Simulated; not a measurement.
CaO built on the NiAs prototype, relaxed with r2SCAN: it is hexagonal, P6_3/mmc (No. 194); conventional cell a = 3.320 Å, c = 5.814 Å, 13.87 Å³ an atom. Ca has 6 O at 2.41 Å; O has 6 Ca at 2.41 Å. The primitive cell holds 4 atoms in 55.50 Å³. No spin polarisation. The prototype was imposed, so other structures may be more stable.

Computed values: HSE06 (6×6×4) gives a least gap of 5.56 eV, direct. PBEsol's static dielectric constant, on its own cell and averaged over directions, is 17.4.

Problem. What is the density?

Solution. The cell holds 2 Ca, 2 O: M = 2×40.078 + 2×15.999 = 112.15 u in V = 55.50 Å³. ρ = 1.66054 × M/V = 1.66054 × 112.15/55.50 = 3.355 g/cm³, for the static r2SCAN lattice.

Problem. At what wavelength does absorption set in by HSE06, excitons left aside?

Solution. λ = 1239.84 eV nm/E: 223 nm for the least gap. That lies in the ultraviolet, so by this gap the crystal is transparent to visible light.

Problem. As a gate dielectric 4 nm thick, what equivalent oxide thickness and capacitance would it have, with 3.9 for amorphous SiO₂?

Solution. EOT = t × 3.9/κ = 4 × 3.9/17.4 = 0.90 nm; C/A = ε₀κ/t = 8.854 × 17.4/4 = 38.5 fF/µm². This takes the ideal crystal's mean κ, without interface layers.

The meshes of the hybrids are coarse, so their gaps aren't converged to the digits shown.

Cost: 7 timed runs behind this needed 2.2 to 65 s of wall time each (median 13 s), on 2 threads of Arm Neoverse V1. Of these: PBE band structure (4 atoms), 3.6 s; PBEsol relaxation (4 atoms), 13 s; r2SCAN relaxation (4 atoms), 26 s; PBEsol phonon run, 65 s. The times give a sense of scale, and aren't a controlled comparison. The hosts were shared with other jobs. The program was a development build.
